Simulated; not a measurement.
input.yaml

```yaml
crystal:
  lattice:
    - [3.1953117277, 0.0, 0.0]
    - [-1.5976558638, 2.7672211292, 0.0]
    - [0.0, 0.0, 5.1879445283]
  atoms:
    - { symbol: Mg, position: [0.3333333333, 0.6666666667, 0.25] }
    - { symbol: Mg, position: [0.6666666667, 0.3333333333, 0.75] }
hamiltonian:
  xc: pbe
  pseudopotentials:
    kind: paw
    paw:
      Mg: "pseudopotentials/Mg.paw"
basis:
  ecutwfc: 420
  fft_grid_basis: typed
kpoints:
  mp_grid: { grid: [3, 3, 2], shift: [0, 0, 0] }
magnetization:
  spin_polarized: false
scf:
  occupations: { method: fermi_dirac, width: 0.1 }
  lower_state_search: "off"
output:
  stress: true
  write_density: true
  write_potential: true
  elf: true
  volumetric_format: npy
```

Terminal output

```
Engine: dft, x86_64-unknown-linux-gnu
Pseudopotentials: kind: paw
Pseudopotential: Mg, paw, valence charge 10, recommended cutoff 420 eV (normal) 
Functional definition: PBE
  parameter kappa = 0.804
  parameter beta = 0.06672455060314922
  exchange = pbe_x(kappa = kappa, mu = beta*pi^2/3)
  correlation = pbe_c(beta = beta)
Crystal: 2 atoms, lattice volume = 45.873 Å³
Basis set: ecut = 420 eV, 917 PW (Γ)
Bands: 14, of which v1, the nominal top of the filled ones, is band 10 counted from 1 (9 counted from 0)
Symmetry: 24 space group operations
Space group: P63/mmc (ITA 194), of the structure as read, at distance tolerance 3.6e-5 Å
k-points: 6 of 18
Non-local potential: Mg, projectors of the file, l = 0: 3, l = 1: 2, l = 2: 1
PAW form: soft (Blöchl's): semilocal exchange-correlation on the pseudo side does not see the compensation charge
PAW one-centre angular grid: Mg, 110 points (default); XC on 64 Gauss nodes
Initial density: superposition of atomic densities (neutral atoms: chi_scale 0, normalization atom), corrected by the library's trained network
Initial wavefunctions: pseudopotential atomic-orbital guess
Functional: x = pbe(κ = 0.804, μ = 0.2195149727645171), c = pbe(β = 0.06672455060314922)
SCF iter   1: F=—  HF=-3846.956761 eV  |F-HF|=—  |Δ(HF+E_count)|=         —  Δρ=4.52e-3  dr2=1.50e-2  ethr=1.77e-3  ⟨swp⟩=5.3  Hψ=434  notcnv=0
SCF iter   2: F=—  HF=-3846.955087 eV  |F-HF|=—  |Δ(HF+E_count)|=   1.67e-3  Δρ=3.24e-3  dr2=7.80e-3  ethr=7.51e-5  ⟨swp⟩=1.2  Hψ=134  notcnv=0
SCF iter   3: F=—  HF=-3846.953875 eV  |F-HF|=—  |Δ(HF+E_count)|=   1.21e-3  Δρ=8.28e-4  dr2=4.39e-4  ethr=3.90e-5  ⟨swp⟩=1.0  Hψ=84  notcnv=0
SCF iter   4: F=—  HF=-3846.953791 eV  |F-HF|=—  |Δ(HF+E_count)|=   8.45e-5  Δρ=1.71e-4  dr2=5.98e-6  ethr=2.20e-6  ⟨swp⟩=1.0  Hψ=84  notcnv=0
SCF iter   5: F=—  HF=-3846.953781 eV  |F-HF|=—  |Δ(HF+E_count)|=   9.35e-6  Δρ=1.79e-5  dr2=6.99e-8  ethr=2.99e-8  ⟨swp⟩=2.0  Hψ=145  notcnv=0
SCF iter   6: F=-3846.953781 eV  HF=-3846.953781 eV  |F-HF|=8.19e-10  |Δ(HF+E_count)|=   5.99e-8  Δρ=2.64e-6  dr2=1.62e-9  ethr=3.49e-10  ⟨swp⟩=5.2  Hψ=466  notcnv=0
SCF 1 converged in 6 iterations: F = -3846.953781 eV  dr2 = 1.62e-9
SCF converged after 6 iterations
Free energy (F): -3846.953781 eV
Harris-Foulkes:  -3846.953781 eV  (|F-HF|=8.19e-10)
Internal energy: -3846.856975 eV  (E = F + TS)
E sigma→0 (E₀):  -3846.905378 eV
Entropy (-TS):   -0.096806 eV (-48.403 meV/atom)
Fermi energy:    6.004110 eV
--- Per-component energies (eV) ---
  E_band       = -714.417905
  E_kinetic    = 150.480839
  E_local      = -3239.389629  (includes V_loc(G=0)·N_el)
  E_nonlocal   = 190.973152
  E_hartree    = 1156.571092
  E_xc         = -56.835021
  E_vxc        = -73.315242  (∫ρ·V_xc dr)
  E_paw        = -584.918617  (= ΣΔE_a)
  E_vpaw       = -56.309904  (= ΣTr[D̂ρ^β])
  E_aug_tail   = -0.000007  (compensation charges beyond the density's cutoff)
  E_ewald      = -1463.738783
  E_smearing   = -0.096806  (= −TS)
  E_closure    = -0.000000  (closes the sum)
  Σ components = -3846.953781   (vs F -3846.953781, Δ=0.00e0)
--- Stress (GPa, compression-positive) ---
        1.414453       0.000000      -0.000000
        0.000000       1.414453      -0.000000
       -0.000000      -0.000000      -0.503435
  P = ⅓ Tr σ = 0.7752 GPa (7.752 kbar)
--- Band table (eV; the first three rows and the last of 6) ---
  k-point 0: bands = ["-70.3671", "-70.3641", "-37.1189", "-37.1166", "-37.1166", "-37.1117", "-37.1117", "-37.0865", "-1.2728", "3.9943", "4.4083", "16.5839", "16.5839", "16.7263"]
  k-point 1: bands = ["-70.3656", "-70.3656", "-37.1141", "-37.1141", "-37.1141", "-37.1141", "-37.1028", "-37.1028", "0.1229", "0.1229", "10.6947", "10.6947", "17.3375", "17.3375"]
  k-point 2: bands = ["-70.3650", "-70.3633", "-37.1342", "-37.1296", "-37.1221", "-37.1151", "-37.1098", "-37.0913", "0.8969", "5.9933", "6.2378", "7.5522", "12.0486", "12.1917"]
  k-point 5: bands = ["-70.3635", "-70.3635", "-37.1333", "-37.1333", "-37.1307", "-37.1307", "-37.0970", "-37.0970", "5.8741", "5.8741", "6.3182", "6.3182", "7.2263", "7.2263"]
```

Launched by

```sh
dft run input.yaml --threads 1 --pin off --max-ram 3584MiB --backend cpu --events-out ev --progress --plain --runs-dir out
```

On 1 thread of Intel(R) Xeon(R) Platinum 8259CL CPU @ 2.50GHz (Skylake/Cascade Lake) (shared host) this took about 0.66 s of wall time and 0.65 s of CPU time.
